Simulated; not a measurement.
input.yaml

```yaml
crystal:
  lattice:
    - [14.0, 0.0, 0.0]
    - [0.0, 14.4, 0.0]
    - [0.0, 0.0, 14.8]
  atoms:
    - { symbol: Fe, position: [0.5, 0.5, 0.5], spin: 6.0 }
  symmetry: { detect: false, time_reversal: true }
hamiltonian:
  xc: revpbe
  pseudopotentials:
    kind: paw
    paw:
      Fe: "pseudopotentials/Fe.paw"
basis:
  ecutwfc: 420
  fft_grid_basis: typed
kpoints:
  mp_grid: { grid: [1, 1, 1], shift: [0, 0, 0] }
magnetization:
  spin_polarized: true
scf:
  occupations: { method: fermi_dirac, width: 0.01 }
output:
  write_density: true
  write_potential: true
  elf: true
  volumetric_format: npy
```

and its output:

```
Warning: where an SCF of this run starts from atoms to list the orders of its open shells, Fe (site 0, from 0) starts with 4.00 μB on its 3d shell, in the place of the 6.00 μB that the deck gives it: its open shells can hold no more by Hund's first rule. To start from spheres of the given moment, type scf.initial_density.shell_occupations: []
Engine: dft, aarch64-unknown-linux-gnu
Pseudopotentials: kind: paw
Pseudopotential: Fe, paw, valence charge 16, recommended cutoff 420 eV (normal) 
Functional definition: revPBE
  parameter kappa = 1.245
  parameter beta = 0.06672455060314922
  exchange = pbe_x(kappa = kappa, mu = beta*pi^2/3)
  correlation = pbe_c(beta = beta)
Crystal: 1 atoms, lattice volume = 2983.680 Å³
Basis set: ecut = 420 eV, 58327 PW (Γ)
Bands: 15, of which v1, the nominal top of the filled ones, is band 8 counted from 1 (7 counted from 0)
Symmetry: 1 space group operations
k-points: 1
Non-local potential: Fe, projectors of the file, l = 0: 3, l = 1: 2, l = 2: 3, l = 3: 1
PAW form: soft (Blöchl's): semilocal exchange-correlation on the pseudo side does not see the compensation charge
PAW frozen core: Fe, regenerated for the run's functional, and the local potential with it (the file was generated under x = pbe(κ = 0.804, μ = 0.2195149727645171), c = pbe(β = 0.06672455060314922))
PAW one-centre angular grid: Fe, 590 points (default); XC on 64 Gauss nodes
Initial density: superposition of atomic densities (neutral atoms: chi_scale 0, normalization atom)
Starting moments: Σ|m| = 6 μB on 1 of 1 site
Initial wavefunctions: pseudopotential atomic-orbital guess
Functional: x = revpbe(κ = 1.245, μ = 0.2195149727645171), c = pbe(β = 0.06672455060314922)
SCF iter   1: F=—  HF=-4478.951433 eV  |F-HF|=—  |Δ(HF+E_count)|=         —  Δρ=2.82e-3 (↑2.24e-3 ↓2.82e-3)  dr2=6.55e-1  dr2_m=5.82e-3  M=4.000 μB ∫|m|=4.043 μB  β_m=0.30  ethr=3.10e-3  ⟨swp⟩=11.0  Hψ=244  notcnv=0
Mixer restart at iter 1: flushing history
SCF iter   2: F=—  HF=-4478.999217 eV  |F-HF|=—  |Δ(HF+E_count)|=   4.78e-2  Δρ=1.13e-3 (↑3.18e-4 ↓1.13e-3)  dr2=2.68e-2  dr2_m=5.73e-3  M=4.000 μB ∫|m|=4.077 μB  β_m=0.27  ethr=3.10e-3  ⟨swp⟩=3.5  Hψ=79  notcnv=0
spin=Collinear: Resta preconditioning applied to the charge; magnetization (m = ρ↑ − ρ↓) channel mixes plain (no charge-response kernel on spin).
SCF iter   3: F=—  HF=-4479.486510 eV  |F-HF|=—  |Δ(HF+E_count)|=         —  Δρ=4.34e-3 (↑2.43e-4 ↓4.34e-3)  dr2=8.30e-2  dr2_m=1.30e-1  M=4.000 μB ∫|m|=4.072 μB  β_m=1.00  ethr=1.68e-4  ⟨swp⟩=3.0  Hψ=60  notcnv=0  defer=2  κ⁻¹=1.0e0(r=1)
SCF iter   4: F=—  HF=-4479.286839 eV  |F-HF|=—  |Δ(HF+E_count)|=   2.00e-1  Δρ=3.19e-3 (↑2.01e-4 ↓3.19e-3)  dr2=2.93e-1  dr2_m=6.54e-2  M=4.000 μB ∫|m|=4.046 μB  β_m=0.27  ethr=3.13e-4  ⟨swp⟩=4.0  Hψ=65  notcnv=0  defer=2
SCF iter   5: F=—  HF=-4479.336246 eV  |F-HF|=—  |Δ(HF+E_count)|=   4.94e-2  Δρ=1.40e-3 (↑9.24e-4 ↓1.40e-3)  dr2=1.85e-2  dr2_m=3.47e-2  M=4.000 μB ∫|m|=4.052 μB  β_m=0.64  ethr=3.13e-4  ⟨swp⟩=3.0  Hψ=81  notcnv=0  defer=3
...
The result is that of the SCF that stage 1 started: 0.028 eV lower in free energy than the state whose close was followed first; 27 iterations were spent on what was left
at 7 of the mixer's solves, the last at iteration 13, it left a direction of its history that read negative out of its fit and stepped the other way along it
WARN: The output density's exchange-correlation potential varies sharply where the density is thin. Do not read a vacuum level from v_tot or v_xc, or from such a field of the output density. On a cell that repeats whose density bears no net charge and no dipole along the vacuum's axis use v_es (v_loc + v_h of the components); under efield.dipole_correction with no amplitude use v_es + v_field, which holds any external_charges[].barrier, or the levels of the report's work_function block, which leave it out; under a non-zero efield.amplitude the vacuum is tilted and has no level; on a cell that repeats and bears such a dipole with no correction it is tilted too, and efield.dipole_correction with no amplitude gives each side of its ramp a level where efield: is served; in a cell that repeats whose density bears a net charge (total_charge, or a fill off its count) it is curved and has none; of a slab under crystal.periodic whose density bears no net charge use v_es, which has a level on each side, short of where the two are joined; of another it falls or rises all the way out and has none; of a slab beside external_charges read slab_vacuum_level instead, which it has where they leave it neutral. The grid or the basis barely resolves most such structure, and the values can differ between equally converged runs; as a rule a tighter scf.convergence.dr2_threshold does not remove it. Where the density itself ripples (under the LDA too) a higher basis.ecutwfc lessens it. The files hold the spikes' plane waves up to the density's cutoff. Files: v_tot_of_output_density and the like, and their columns of v_z.tsv (output.write_potential); v_xc_of_output_density and the like, and their columns of v_comp_z.tsv (output.write_potential_components). Measured: with its Gaussian average of σ = 0.25 Å subtracted twice, the exchange-correlation potential is over 0.1 eV at 13399 of the grid points where the equally averaged density (valence and model cores) is under 1e-3 e/Å³, and 6.88 eV at the most among them, at an averaged density of 5.6e-4 e/Å³. The input density's (outcome.potential() and, of a run that writes arrays, v_tot and v_xc) is over 0.1 eV, so measured, at 13393 points of its own thin density, 6.88 eV at the most. See output.write_potential in the manual, Limitations
SCF converged after 20 iterations
Magnetization: 4.0000 μB (10.0000 up, 6.0000 down)
Absolute magnetization: 4.0688 μB (∫|ρ↑−ρ↓|, with the PAW one-centre terms)
Spin contamination: 0.0116 ħ² per cell (⟨S²⟩ above its minimum at these occupations)
Per-site moments (μB) at R_I (Å): [(4.0000424258282035, 5.775)]
Free energy (F): -4479.502817 eV
Harris-Foulkes:  -4479.502817 eV  (|F-HF|=5.39e-10)
Internal energy: -4479.502817 eV  (E = F + TS)
E sigma→0 (E₀):  -4479.502817 eV
Entropy (-TS):   -0.000000 eV (-0.000 meV/atom)
Fermi energy:    -3.734596 eV
--- Per-component energies (eV) ---
  E_band       = -570.637631
  E_kinetic    = 341.043486
  E_local      = -5713.082322  (includes V_loc(G=0)·N_el)
  E_nonlocal   = 234.085042
  E_hartree    = 2512.647206
  E_xc         = -110.992889
  E_vxc        = -141.725869  (∫ρ·V_xc dr)
  E_paw        = -1380.196247  (= ΣΔE_a)
  E_vpaw       = -316.251539  (= ΣTr[D̂ρ^β])
  E_aug_tail   = 0.000865  (compensation charges beyond the density's cutoff)
  E_ewald      = -362.973644
  E_core_change = -0.034316  (= ΣΔE_core)
  E_smearing   = -0.000000  (= −TS)
  E_closure    = 0.000000  (closes the sum)
  Σ components = -4479.502817   (vs F -4479.502817, Δ=0.00e0)
--- Band table (eV) ---
  k-point 0 ↑: bands = ["-92.9161", "-59.5300", "-58.6621", "-58.6616", "-7.0711", "-7.0710", "-6.7893", "-6.6376", "-5.6362", "-4.9704", "-1.3973", "-1.0199", "-1.0183", "-0.1677", "0.5390"]
  k-point 0 ↓: bands = ["-89.1297", "-55.5368", "-55.0442", "-55.0440", "-4.0374", "-3.9002", "-3.5690", "-2.9851", "-2.9849", "-2.5761", "-0.7253", "-0.7229", "-0.4085", "-0.1223", "0.5251"]
```

Command:

```sh
dft run input.yaml --threads 4 --pin off --max-ram 8192MiB --backend cpu --events-out ev --progress --plain --runs-dir out
```

On 4 threads of Arm Neoverse V2 (shared host) this took about 42 s of wall time and 160 s of CPU time, with 1.7 GiB at the peak.
